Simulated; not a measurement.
Below is a relaxed structure of MgZn3O4. The cell was found from a structure generator's guess, not taken from experiment.

Method: DFT PBE, scalar-relativistic, plane waves, PAW. Cutoff 420 eV, Γ-centred mesh, Gaussian smearing, no spin polarisation.

```
CELL_PARAMETERS angstrom
4.61300 0.00000 0.00000
0.00000 4.61300 0.00000
0.00000 0.00000 4.61300
ATOMIC_POSITIONS crystal
Mg 0.50000 0.50000 0.50000
Zn 0.50000 0.00000 0.00000
Zn 0.00000 0.00000 0.50000
Zn 0.00000 0.50000 0.00000
O 0.25168 0.74832 0.25168
O 0.25168 0.25168 0.74832
O 0.74832 0.74832 0.74832
O 0.74832 0.25168 0.25168
```

Energies over the elements count from the elements' standard structures at the same level (O₂ as a molecule), with no fitted energy shifts.

Question: What space group does it have?

Answer: P-43m (No. 215), with Mg and Zn ordered on zinc blende sites. Conventional cell: a = 4.613 Å. Mg has 4 O at 1.98 Å; Zn is surrounded by 4 O at 2.00 Å; around O lie 1 Mg at 1.98 Å and 3 Zn at 2.00 Å.

Question: What is its formation energy per atom?

Answer: −1.718 eV/atom. Whether it is stable depends on the other phases of the system, which aren't compared here.

Question: Is it a metal?

Answer: No, the gap on the 6×6×6 mesh is 1.29 eV.

The last run used a 6×6×6 mesh for its 8-atom cell and Gaussian smearing of 0.02 eV. Kohn–Sham gaps at this level usually fall short of measured ones. A later test with randomly moved atoms came back to the same energy, though modes that don't fit the test's cell weren't probed.

Wall time of the runs with 8 atoms in the input, where recorded: PBE single point, 7.9 s; PBE cell relaxation, 69 s. They ran on one thread of Intel Xeon at 2.5 GHz (Skylake/Cascade Lake). Launch command: `dft run input.yaml --threads 1 --pin off --max-ram 2560MiB --backend cpu --events-out ev --progress --plain --runs-dir out`. This isn't a like-for-like benchmark. The hosts were shared, and the program was a development build.
